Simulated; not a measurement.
All numbers below come from DFT PBE, scalar-relativistic, plane waves, PAW, and for the lanthanide a 4f-in-core norm-conserving potential. All cells share a 660 eV cutoff and Γ-centred k meshes spaced about 0.3 Å⁻¹ or finer (0.25 for metals, 2π included). No spin polarisation.

Relaxed structures of PrYSe3, with energies over the first row. Coordination counts Se atoms around Pr and Y (those within 1.25 times the shortest such distance or 1.15 times the sum of covalent radii, 1.27 where that leaves under three; a plus sign parts nearer from farther groups).

```tsv
#	form	sites	V (Å³/atom)	coordination	ΔE (meV/atom)
1	Pm	Pr 1a; Y 1b; Se 1a, 1b, 1b	36.2	Pr 6, Y 5	0
2	P3m1	Pr 1a; Y 1c; Se 1b, 1a, 1c	28.4	Pr 3+4, Y 4+3	10
3	P-1	Pr 1h; Y 1d; Se 2i, 1e	30.0	Pr 6, Y 6	158
```

A further structure, relaxed alike:

```
Pr Y Se
1.0
     3.83343    2.21323    6.32749
    -3.83343    2.21323    6.32749
     0.00000   -4.42647    6.32749
Pr Y Se
2 2 6
Direct
  0.00000 0.00000 0.00000
  0.50000 0.50000 0.50000
  0.25000 0.25000 0.25000
  0.75000 0.75000 0.75000
  0.89482 0.60518 0.25000
  0.25000 0.89482 0.60518
  0.60518 0.25000 0.89482
  0.10518 0.39482 0.75000
  0.75000 0.10518 0.39482
  0.39482 0.75000 0.10518
```

Question: Where does it fall in the ranking, and at what energy?

Answer: It is the highest, 185 meV/atom above row 1, with space group R-3c (No. 167) and 32.2 Å³/atom. Counting Se atoms around Pr and Y, this cell has Pr 6, Y 3 and row 1 has Pr 6, Y 5. Pr has 6 Se at 2.94 Å; Y has 3 Se at 2.72 Å; Se has 1 Y at 2.72 Å and 2 Pr at 2.94 Å.

With atoms moved at random, row 1 and row 2 came back. Row 3 and the further cell had no clear such test and can be saddle points.

The lanthanide is trivalent by construction, without f bands, f moments or other valences.

Wall times, where recorded: PBE cell relaxation (4 runs, 5 to 10 atoms), 7.2 to 23 min each on one thread; PBE phonon run, 26 min on 3 threads. They ran on Arm Neoverse V1. Launch command of the longest: `dft run input.yaml --threads 3 --pin off --max-ram 8448MiB --backend cpu --events-out ev --progress --plain --runs-dir out`. This isn't a like-for-like benchmark. The hosts were shared, and the program was a development build.
